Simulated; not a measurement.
Input and output for CsCl TiPt (110), 3 layers: DFT, PBE, all-electron LAPW, non-relativistic. This run: no relativity.

The slab is cut from a bulk crystal relaxed on PAW files (its atoms may have been relaxed since), whose type needn't be the stable one.

Command: `dft run input.yaml --threads 2 --pin off --max-ram 4096MiB --backend cpu --events-out ev --progress --plain --runs-dir out` It took 110 s on 2 threads of Intel(R) Xeon(R) 6975P-C (Granite Rapids), with other jobs on the host, peak memory 1.3 GiB.

```yaml
crystal:
  lattice:
    - [3.1800592154, 0.0, 0.0]
    - [0.0, 4.4972828715, 0.0]
    - [0.0, 0.0, 20.4973]
  atoms:
    - { symbol: Ti, position: [0.75, 0.25, 0.3899236546] }
    - { symbol: Pt, position: [0.25, 0.75, 0.4000310398] }
    - { symbol: Ti, position: [0.75, 0.75, 0.4999999957] }
    - { symbol: Pt, position: [0.25, 0.25, 0.5000000053] }
    - { symbol: Ti, position: [0.75, 0.25, 0.6100763504] }
    - { symbol: Pt, position: [0.25, 0.75, 0.5999689543] }
kpoints:
  mp_grid: { grid: [10, 7, 1] }
scf:
  occupations: { method: fermi_dirac, width: 0.08 }
hamiltonian:
  xc: pbe
  pseudopotentials:
    kind: all_electron
    lapw: { basis_error: 0.001 }
    relativity: none
output:
  forces: true
  stress: true
  eigenvalues: true
efield:
  axis: 3
  amplitude: 0
  dipole_correction: true
```

Output:

```
LAPW: plane waves up to 8.641 Å⁻¹, error target 1.0e-3 eV per atom; Ti in spheres of 1.238 Å, 18 of its electrons in bands, Dirac shells []; Pt in spheres of 1.356 Å, 42 of its electrons in bands, Dirac shells [] (how accurate: hamiltonian.pseudopotentials.lapw.basis_error, Limitations)
Engine: dft
Pseudopotentials: kind: all_electron
Pseudopotential: Ti, LAPW, valence charge 18, lapw/all_electron/none/Ti, Schrödinger's equation, point nucleus
Pseudopotential: Pt, LAPW, valence charge 42, lapw/all_electron/none/Pt, Schrödinger's equation, point nucleus
Functional definition: PBE
  parameter kappa = 0.804
  parameter beta = 0.06672455060314922
  exchange = pbe_x(kappa = kappa, mu = beta*pi^2/3)
  correlation = pbe_c(beta = beta)
Crystal: 6 atoms, lattice volume = 293.145 Å³
Basis set: ecut = 284.45747316183724 eV, 3229 PW (Γ), exchange–correlation at level 2
Bands: 108, of which v1, the nominal top of the filled ones, is band 90 counted from 1 (89 counted from 0)
Symmetry: 4 space group operations
k-points: 24 of 70
Non-local potential: Ti, projectors of the file, none
Non-local potential: Pt, projectors of the file, none
Initial density: superposition of atomic densities (neutral atoms: chi_scale 0, normalization atom)
Initial wavefunctions: plane waves of lowest kinetic energy (no species holds an atomic orbital)
Functional: x = pbe(κ = 0.804, μ = 0.2195149727645171), c = pbe(β = 0.06672455060314922)
iter 1 solved again at ethr=1.57e-2 eV; its pass at ethr=1.00e-1 eV (dr2=2.82e1 eV) is discarded
SCF iter   1: F=—  HF=-1484463.754095 eV  |F-HF|=—  |Δ(HF+E_count)|=         —  Δρ=3.64e-2  dr2=2.82e1  ethr=1.57e-2  p=-0.000 e·Å  D=-8.73e-13 V/Å  ΔV_dip=0.00 eV  dr2_dipole=1.67e-12  V_vac-E_F(+/−)=6.70/6.70 eV  ⟨swp⟩=2.0  Hψ=15961  notcnv=0
efield: sawtooth ramp at fractional position 0.9500 (placed from the atoms, in the widest stretch of the axis that holds none; the zero of the levels goes with the place), width 0.1000; the density the first Hamiltonian is built on has a dipole p = -0.000 e·Å; the dipole correction subtracts the counter field D = -1.28e-12 V/Å, which shifts the + side's vacuum level by +0.00 eV against the − side's; the planar-averaged density in the ramp window peaks in size at 1.9e-6 e/Å³
preconditioner: auto → LDOS  [metal: Δε(μ)=0.019 eV  Ē_g=6.041 eV  σ=0.080 eV  W_gap=0.06  n_scr=84 (ndim 8)  ℏωp=14.1 eV  f_vac=0.620  D(μ)=8.92/eV (n_scr^D=58)  β→1.0]
iter 2 solved again at ethr=1.28e-3 eV; its pass at ethr=1.57e-2 eV (dr2=2.30e0 eV) is discarded
SCF iter   2: F=—  HF=-1484461.204768 eV  |F-HF|=—  |Δ(HF+E_count)|=    2.55e0  Δρ=1.69e-2  dr2=2.31e0  ethr=1.28e-3  p=-0.000 e·Å  D=-1.85e-8 V/Å  ΔV_dip=0.00 eV  dr2_dipole=2.03e-9  V_vac-E_F(+/−)=4.28/4.28 eV  ⟨swp⟩=2.0  Hψ=12708  notcnv=0
SCF iter   3: F=—  HF=-1484460.514790 eV  |F-HF|=—  |Δ(HF+E_count)|=   6.90e-1  Δρ=5.56e-3  dr2=6.29e-1  ethr=1.28e-3  p=-0.000 e·Å  D=-3.65e-6 V/Å  ΔV_dip=0.00 eV  dr2_dipole=1.46e-9  V_vac-E_F(+/−)=4.63/4.63 eV  ⟨swp⟩=3.0  Hψ=7988  notcnv=0
SCF iter   4: F=—  HF=-1484460.398266 eV  |F-HF|=—  |Δ(HF+E_count)|=         —  Δρ=1.86e-3  dr2=4.70e-2  ethr=3.50e-4  p=0.000 e·Å  D=1.52e-7 V/Å  ΔV_dip=-0.00 eV  dr2_dipole=4.41e-13  V_vac-E_F(+/−)=4.24/4.24 eV  ⟨swp⟩=2.3  Hψ=8051  notcnv=0
the basis was enlarged: its passes take 983.9 KiB over the memory plan, 2 of 2 planned eigensolver slots
SCF iter   5: F=—  HF=-1484460.392632 eV  |F-HF|=—  |Δ(HF+E_count)|=   5.63e-3  Δρ=7.93e-4  dr2=4.21e-3  ethr=2.61e-5  p=-0.000 e·Å  D=-1.35e-7 V/Å  ΔV_dip=0.00 eV  dr2_dipole=2.17e-11  V_vac-E_F(+/−)=4.08/4.08 eV  ⟨swp⟩=2.8  Hψ=7814  notcnv=0
SCF iter   6: F=—  HF=-1484460.392396 eV  |F-HF|=—  |Δ(HF+E_count)|=   2.37e-4  Δρ=3.68e-4  dr2=8.67e-4  ethr=2.34e-6  p=0.000 e·Å  D=1.43e-7 V/Å  ΔV_dip=-0.00 eV  dr2_dipole=3.45e-14  V_vac-E_F(+/−)=4.01/4.01 eV  ⟨swp⟩=3.0  Hψ=7963  notcnv=0
SCF iter   7: F=—  HF=-1484460.392451 eV  |F-HF|=—  |Δ(HF+E_count)|=   5.52e-5  Δρ=1.39e-4  dr2=8.85e-5  ethr=4.82e-7  p=0.000 e·Å  D=1.80e-7 V/Å  ΔV_dip=-0.00 eV  dr2_dipole=4.73e-13  V_vac-E_F(+/−)=3.98/3.98 eV  ⟨swp⟩=3.0  Hψ=7958  notcnv=0
SCF iter   8: F=—  HF=-1484460.392445 eV  |F-HF|=—  |Δ(HF+E_count)|=   6.08e-6  Δρ=3.63e-5  dr2=7.48e-6  ethr=4.92e-8  p=0.000 e·Å  D=6.93e-8 V/Å  ΔV_dip=-0.00 eV  dr2_dipole=3.71e-14  V_vac-E_F(+/−)=3.98/3.98 eV  ⟨swp⟩=3.0  Hψ=7987  notcnv=0
[... lines left out ...]
Fermi energy:    4.571713 eV
Dipole field:    D = 0.000000 V/Å  (p = 0.000000 e·Å, saw-weighted, corrected)
Work function:   Φ+ = 3.9758 eV   Φ− = 3.9758 eV
Levels:          The Fermi level and band energies are counted from a zero that moves with the ramp; work functions are not
--- Per-component energies (eV) ---
  E_band       = -21995.973413
  E_kinetic    = 1484059.633888
  E_xc         = -30759.873869
  E_efield     = 0.000000  (sawtooth field / dipole correction)
  E_electrostatic = -2937759.942683  (all electrons and nuclei)
  E_smearing   = -0.209781  (= −TS)
  E_closure    = 0.000000  (closes the sum)
  E_atoms      = -1484425.392026  (free atoms, spherical and without spin; not in F)
  Σ components = -1484460.392445   (vs F -1484460.392445, Δ=0.00e0)
  Basis errors (estimates in eV, not in F): energy 4.2e-4 per atom: plane waves 3.3e-4 (1.9e-4 summed), levels above the bands 9.0e-32, relativity 0.0e0, radial functions 9.0e-5, core shells 6.3e-7; eigenvalues (radial functions only) 1.4e-6; not estimated: angular momenta, meshes, grids; target (lapw.basis_error) 1.0e-3; muffin-tin radii Ti 1.238 Å, Pt 1.356 Å
--- Forces (eV/Å), atoms counted from 1 ---
  atom   1  Ti     0.00000000     0.00000000    -0.68150837
  atom   2  Pt     0.00000000     0.00000000    -1.18227962
  atom   3  Ti     0.00000000     0.00000000    -0.00000000
  atom   4  Pt     0.00000000     0.00000000    -0.00000020
  atom   5  Ti     0.00000000     0.00000000     0.68150852
  atom   6  Pt     0.00000000     0.00000000     1.18227967
  max |Σ_I F_I| component: 6.42e-9 eV/Å
--- Stress (GPa, compression-positive) ---
        3.070712       0.000000       0.000000
        0.000000       3.201313       0.000000
        0.000000       0.000000       4.329901
  P = ⅓ Tr σ = 3.5340 GPa (35.340 kbar)
--- Band table (eV; the first three rows and the last of 24) ---
  k-point 0: bands = ["-433.7998", "-433.7998", "-433.7901", "-433.7901", "-433.7407", "-433.7407", "-433.6439", "-433.5963", "-433.5952", "-302.6858", "-302.6841", "-302.6782", "-302.6780", "-302.6597", "-302.5950", "-302.5950", "-302.5926", "-302.5926", "-302.5816", "-302.5816", "-302.5771", "-302.5771", "-302.5756", "-302.5756", "-74.1570", "-74.1524", "-74.1514", "-74.1487", "-74.1408", "-74.1355", "-74.1311", "-74.0634", "-74.0634", "-74.0633", "-74.0633", "-74.0509", "-74.0509", "-74.0483", "-74.0483", "-74.0461", "-74.0461", "-74.0409", "-74.0409", "-74.0409", "-74.0409", "-71.9683", "-71.8548", "-71.8543", "-52.0745", "-52.0743", "-51.9695", "-43.0026", "-42.9586", "-42.8820", "-42.8625", "-42.8441", "-42.8144", "-42.8138", "-42.7897", "-42.7868", "-29.1777", "-29.1740", "-29.1089", "-29.0963", "-29.0031", "-28.9746", "-28.9340", "-28.9163", "-28.9142", "-2.0948", "-1.6014", "-1.3088", "-1.2879", "-0.9798", "-0.9232", "-0.6297", "-0.1340", "0.0943", "0.1211", "0.4818", "0.9806", "1.1059", "1.1185", "1.1512", "1.3776", "1.8776", "3.0998", "4.6394", "4.7384", "4.7941", "4.9100", "4.9389", "4.9613", "5.1310", "5.3180", "5.5349", "5.8402", "5.9506", "6.1169", "6.4348", "6.5094", "6.5235", "6.6464", "6.7994", "8.2406", "8.6183", "9.3023", "9.5234"]
  k-point 1: bands = ["-433.7998", "-433.7998", "-433.7901", "-433.7901", "-433.7407", "-433.7407", "-433.6439", "-433.5963", "-433.5952", "-302.6858", "-302.6841", "-302.6782", "-302.6780", "-302.6597", "-302.5950", "-302.5950", "-302.5926", "-302.5926", "-302.5816", "-302.5816", "-302.5771", "-302.5771", "-302.5756", "-302.5756", "-74.1570", "-74.1524", "-74.1514", "-74.1487", "-74.1408", "-74.1355", "-74.1311", "-74.0634", "-74.0634", "-74.0633", "-74.0633", "-74.0509", "-74.0509", "-74.0483", "-74.0483", "-74.0461", "-74.0461", "-74.0409", "-74.0409", "-74.0409", "-74.0409", "-71.9682", "-71.8548", "-71.8544", "-52.0746", "-52.0746", "-51.9700", "-43.0004", "-42.9614", "-42.8817", "-42.8571", "-42.8472", "-42.8143", "-42.8140", "-42.7884", "-42.7868", "-29.1773", "-29.1762", "-29.1089", "-29.1037", "-29.0037", "-28.9714", "-28.9366", "-28.9169", "-28.9149", "-1.9171", "-1.4919", "-1.2501", "-1.1816", "-0.8884", "-0.8703", "-0.4748", "-0.0218", "0.0917", "0.1106", "0.5689", "0.9490", "1.0502", "1.0923", "1.2518", "1.2836", "1.7537", "3.1568", "4.3030", "4.5364", "4.6277", "4.6982", "4.9488", "4.9557", "5.0158", "5.3889", "5.4822", "5.8435", "6.0971", "6.1141", "6.2680", "6.2765", "6.2854", "6.5812", "6.6597", "8.3903", "8.4159", "8.8023", "9.6600"]
  k-point 2: bands = ["-433.7998", "-433.7998", "-433.7901", "-433.7901", "-433.7407", "-433.7407", "-433.6439", "-433.5963", "-433.5952", "-302.6858", "-302.6841", "-302.6782", "-302.6780", "-302.6597", "-302.5950", "-302.5950", "-302.5926", "-302.5926", "-302.5816", "-302.5816", "-302.5771", "-302.5771", "-302.5756", "-302.5756", "-74.1570", "-74.1524", "-74.1514", "-74.1487", "-74.1408", "-74.1355", "-74.1311", "-74.0634", "-74.0634", "-74.0633", "-74.0633", "-74.0509", "-74.0509", "-74.0483", "-74.0483", "-74.0461", "-74.0461", "-74.0409", "-74.0409", "-74.0409", "-74.0409", "-71.9679", "-71.8547", "-71.8546", "-52.0753", "-52.0748", "-51.9711", "-42.9955", "-42.9670", "-42.8809", "-42.8531", "-42.8454", "-42.8145", "-42.8142", "-42.7924", "-42.7813", "-29.1842", "-29.1723", "-29.1201", "-29.1095", "-29.0051", "-28.9654", "-28.9422", "-28.9183", "-28.9165", "-1.4566", "-1.2092", "-1.0322", "-0.8819", "-0.8117", "-0.6868", "-0.0314", "0.0335", "0.1885", "0.2712", "0.6541", "0.8542", "0.9040", "0.9282", "1.1564", "1.4170", "1.6515", "3.0985", "3.4558", "4.1348", "4.2120", "4.5675", "4.7418", "4.8918", "5.0199", "5.1768", "5.2831", "5.4863", "5.6729", "5.8606", "6.0819", "6.1228", "6.1601", "6.6343", "6.7475", "7.5948", "8.7639", "8.8509", "9.3439"]
  k-point 23: bands = ["-433.7998", "-433.7998", "-433.7901", "-433.7901", "-433.7407", "-433.7407", "-433.6439", "-433.5963", "-433.5952", "-302.6858", "-302.6841", "-302.6782", "-302.6780", "-302.6597", "-302.5950", "-302.5950", "-302.5926", "-302.5926", "-302.5816", "-302.5816", "-302.5771", "-302.5771", "-302.5756", "-302.5756", "-74.1571", "-74.1524", "-74.1514", "-74.1487", "-74.1407", "-74.1354", "-74.1313", "-74.0634", "-74.0634", "-74.0634", "-74.0634", "-74.0509", "-74.0509", "-74.0483", "-74.0483", "-74.0461", "-74.0461", "-74.0410", "-74.0410", "-74.0409", "-74.0409", "-71.9615", "-71.8485", "-71.8485", "-52.0598", "-52.0594", "-51.9547", "-42.9922", "-42.9670", "-42.9648", "-42.9018", "-42.8954", "-42.8540", "-42.8298", "-42.7860", "-42.7757", "-29.1664", "-29.1600", "-29.1517", "-29.1047", "-29.0871", "-29.0640", "-29.0593", "-28.9576", "-28.9238", "-1.4103", "-1.3802", "-0.9562", "-0.7718", "-0.7458", "-0.1853", "-0.0388", "0.0061", "0.1397", "0.1687", "0.2614", "0.4628", "0.8396", "1.9779", "2.1519", "3.6440", "3.7250", "3.8338", "3.9094", "4.1397", "4.4748", "4.9203", "5.2048", "5.3544", "5.4600", "5.4821", "5.7154", "6.0689", "6.1032", "6.4132", "6.5082", "6.5958", "6.7195", "7.2977", "7.8128", "8.2371", "10.2483", "10.2704", "10.4469"]
```
